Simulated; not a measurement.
# How far is this Ta3Ge from the hull?

These are results of DFT PBE, scalar-relativistic, plane waves, PAW, not measurements. All cells share a 420 eV cutoff and Γ-centred k meshes spaced at most about 0.3 Å⁻¹ (about 0.25 or finer for metals, 2π included). No spin polarisation.

Formation energies are uncorrected and refer to the elements' standard structures at the same level.

Temperature and zero-point effects are left out. Spin–orbit coupling, which can matter for Ta, is left out.

The competitors are the elements and 3 reference phases of this chemical system (from databases or known types: Ta3Ge, Ta5Ge3, TaGe2), relaxed at the same level; other known phases may be missing.

The candidate was reached from: V3Rh type (Pm-3n).

```xyz
8
Lattice="5.1748 0.0000 0.0000 0.0000 5.1748 0.0000 0.0000 0.0000 5.1748" Properties=species:S:1:pos:R:3 pbc="T T T"
Ta    1.2937    0.0000    2.5874
Ta    2.5874    3.8811    0.0000
Ta    3.8811    0.0000    2.5874
Ta    2.5874    1.2937    0.0000
Ta    0.0000    2.5874    3.8811
Ta    0.0000    2.5874    1.2937
Ge    0.0000    0.0000    0.0000
Ge    2.5874    2.5874    2.5874
```

Q: Where does it stand against these competitors?

A: Not the lowest form: another structure of the same formula lies lower. Its formation energy is -0.156 eV/atom. The lowest competing phase at this composition is this:

```csv
phase,space group,source,share of atoms,ΔE_f (eV/atom)
Ta3Ge,P4_2/n (No. 86),Materials Project,1.0000,-0.283
```

The candidate lies 127 meV/atom above this phase. The candidate matches no cell in the subsets of the Crystallography Open Database and the Materials Project at hand. It is metastable at best. Whether it is a true minimum wasn't tested by phonons. It has the A15 type.
